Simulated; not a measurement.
The calculation used an electronic-structure code, DFT PBE, scalar-relativistic, plane waves, PAW. Settings: cutoff 420 eV, Γ-centred meshes spaced at most about 0.3 Å⁻¹, and about 0.25 Å⁻¹ or finer for metals (2π included), Gaussian smearing. No spin polarisation.

Temperature and zero-point effects are left out.

Two relaxed structures of BiP2:

A.

Space group R-3m:H (No. 166). a = 4.463 Å, b = 4.463 Å, c = 14.317 Å, α = 90.00°, β = 90.00°, γ = 120.00°
| atom | site | symmetry | x | y | z |
| --- | --- | --- | --- | --- | --- |
| Bi | 3a | -3m | 0.0000 | 0.0000 | 0.0000 |
| P | 6c | 3m | 0.3333 | 0.6667 | 0.0934 |

B.

Space group I-42d (No. 122). a = 4.360 Å, b = 4.360 Å, c = 15.715 Å, α = 90.00°, β = 90.00°, γ = 90.00°
| atom | site | symmetry | x | y | z |
| --- | --- | --- | --- | --- | --- |
| Bi | 4a | -4.. | 0.0000 | 0.0000 | 0.0000 |
| P | 8d | .2. | 0.4027 | 0.2500 | 0.1250 |

**Question.** Which is lower in energy, and by how much?

**Answer.** A is lower, by 126 meV/atom. A has space group R-3m (No. 166), 27.4 Å³/atom and no gap on its mesh; B has space group I-42d (No. 122), 24.9 Å³/atom and no gap. Counting P atoms around Bi (those within 1.25 times the shortest such distance or 1.15 times the sum of covalent radii; a plus sign parts nearer from farther groups), A has Bi 6 and B has Bi 4+4. A holds P–P pairs (shortest 2.10 Å); B holds P–P chains (shortest 2.34 Å). The lower one is the more open, so pressure narrows the difference. Even the lower one lies +0.22 eV/atom against the reference forms of the elements (uncorrected), so neither is stable at this level. Both come from invented guesses.

These runs have no spin–orbit coupling, which can matter for Bi. In R-3m an odd number of electrons in the primitive cell allows no gap without spin; a larger cell or a magnetic state could open one. Cells relaxed within their symmetry can be saddle points.
